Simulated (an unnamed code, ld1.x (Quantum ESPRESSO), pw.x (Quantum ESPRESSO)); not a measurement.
## From atom to crystal: ultrasoft potential for Si (Z = 14)

| Item | Value |
| --- | --- |
| Element | Si (Z = 14) |
| Generator | ld1.x (Quantum ESPRESSO) 7.5 |
| Type | ultrasoft |
| Functional | PBEsol |
| Relativity | scalar-relativistic |
| Frozen core | [Ne] |
| Valence charge | 4 |
| Reference configuration | 3s1.5 3p2.5 |
| Partial waves | 3s (bound): rcut 2.00, rcutus 2.15 bohr; 3s channel at 4.55 Ry: rcut 2.00, rcutus 2.15 bohr; 3p (bound): rcut 1.70, rcutus 2.20 bohr; 3p channel at 1.6 Ry: rcut 1.70, rcutus 2.20 bohr; 3d channel at 0.25 Ry: rcut 1.55, rcutus 2.10 bohr; 3d channel at 2.6 Ry: rcut 1.55, rcutus 2.10 bohr |
| Local potential | all-electron potential smoothed inside 2.10 bohr (lloc = -1) |
| Core correction | a·sin(br)/r model core, default radius (core density twice the valence density) |
| Augmentation charge | PSQ, radius 1.40 bohr |

Atomic tests: cutoffs needed: 8 Ry and 15 Ry (the cutoffs (Ry, on a coarse ladder) from which the occupation-weighted sum of valence levels, in a spherical-Bessel basis at the reference potential, stays within 10 and 1 mRy of its value at 400 Ry); ghost test: no extra level below or beside the all-electron valence levels (s, p, d, f tested) (spherical-Bessel basis up to 400 Ry, 20 bohr box); configuration tests: test run stopped at test 3 of 7 (negative rho).

Crystal test: fcc Si in pw.x 7.5, no spin, 15³ k-points, Fermi–Dirac smearing 0.01 Ry, cutoffs 40/400 Ry. The reference is all-electron LAPW (unnamed code) with the same functional, mesh and smearing; V0 and B0 come from Birch–Murnaghan fits to the pressures at five volumes. Errors are pseudo minus all-electron; Δ is the rms difference of the E(V) curves that follow from these fits, minima aligned, over ±6 % about the mean V0. Mesh and smearing are coarse, so the numbers serve the comparison and aren't converged zero-temperature values; the lattice is a test structure that the element need not adopt.

All-electron: a0 = 3.832 Å (V0 = 14.07 Å³/atom), B0 = 91.1 GPa.

Q: How far does the potential miss the all-electron equation of state?

A: mean pressure error (GPa): +0.20; a0 (Å): 3.835; a0 error (%): +0.07; B0 error (%): +0.2; Δ (meV/atom): 0.6. Atomic configuration tests: test run stopped at test 3 of 7 (negative rho).

```
V (Å³/atom)  P all-electron (GPa)  P pseudo (GPa)
     13.301                  5.73            5.99
     13.651                  2.91            3.13
     14.001                  0.43            0.63
     14.351                 -1.75           -1.57
     14.701                 -3.67           -3.51
```

Q: At the middle volume, how do free energy and pressure move when the wave cutoff is lowered (ecutrho held at 400 Ry)?

A:

| cutoff (Ry) | shift of F (meV/atom) | shift of P (GPa) |
| --- | --- | --- |
| 18 | +5.4 | -0.17 |
| 24 | +1.2 | -0.01 |
| 32 | +0.4 | -0.01 |

The run at the middle volume (120 k-points, 6 iterations) took about 8.1 s on one core of a shared host (Neoverse-V1, 32 threads, 247 GiB, load 16).
